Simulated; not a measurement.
Computed with DFT PBE, scalar-relativistic, plane waves, PAW. All cells share a 420 eV cutoff and Γ-centred k meshes spaced at most about 0.3 Å⁻¹ (about 0.25 or finer for metals, 2π included). Cells run with spin keep no moment; the others have no spin polarisation.

Temperature and zero-point effects are left out.

**Question.** Order these relaxed structures of ScIn₄ by energy, lowest first, with the energy over the lowest of them.
A.

```
Sc In
1.0
     5.42578    0.00000    0.00000
     0.00000    5.42578    0.00000
     0.00000    0.00000    5.42578
Sc In
1 4
Direct
  0.50000 0.50000 0.50000
  0.80057 0.80057 0.80057
  0.19943 0.19943 0.80057
  0.19943 0.80057 0.19943
  0.80057 0.19943 0.19943
```

B.

```
Sc In
1.0
     5.52009    0.00000    0.00000
     0.00000    5.52009    0.00000
     0.00000    0.00000    5.52009
Sc In
1 4
Direct
  0.50000 0.50000 0.50000
  0.50000 0.00000 0.00000
  0.00000 0.50000 0.00000
  0.00000 0.00000 0.50000
  0.00000 0.00000 0.00000
```

C.

```
Sc In
1.0
    -3.38768    3.38768    3.38768
     3.38768   -3.38768    3.38768
     3.38768    3.38768   -3.38768
Sc In
1 4
Direct
  0.00000 0.00000 0.00000
  0.00000 0.00000 0.50000
  0.00000 0.50000 0.00000
  0.50000 0.00000 0.00000
  0.50000 0.50000 0.50000
```

D.

```
Sc In
1.0
     5.64729    0.00000    0.00000
     0.00000    5.64729    0.00000
     0.00000    0.00000    5.64729
Sc In
1 4
Direct
  0.00000 0.00000 0.00000
  0.50000 0.00000 0.00000
  0.00000 0.50000 0.00000
  0.00000 0.00000 0.50000
  0.50000 0.50000 0.50000
```

**Answer.** C (0 meV/atom), A (178 meV/atom), D (346 meV/atom), B (511 meV/atom). Forms: C Im-3m; A P-43m; D Pm-3m; B Pm-3m. Counting all near atoms (those within 1.25 times the shortest distance at each site; a plus sign parts nearer from farther groups; a slash parts the counts of unlike sites): C has Sc 8, In 2+6; A has Sc 4, In 4; D has Sc 6, In 2/12+8; B has Sc 12+8, In 2/6. All come from invented guesses. Shaken at random and relaxed again, A falls into a cell with Sc and In ordered on fcc sites, space group P-1 (No. 2), 0.39 eV/atom lower and the lowest form computed, so it is a saddle point or a shallow minimum. Even the lowest of the cells shown lies +0.05 eV/atom against the elements.

Cells without such a test can be saddle points. Some candidate types were left out of the draw beforehand, so a known form may be missing.
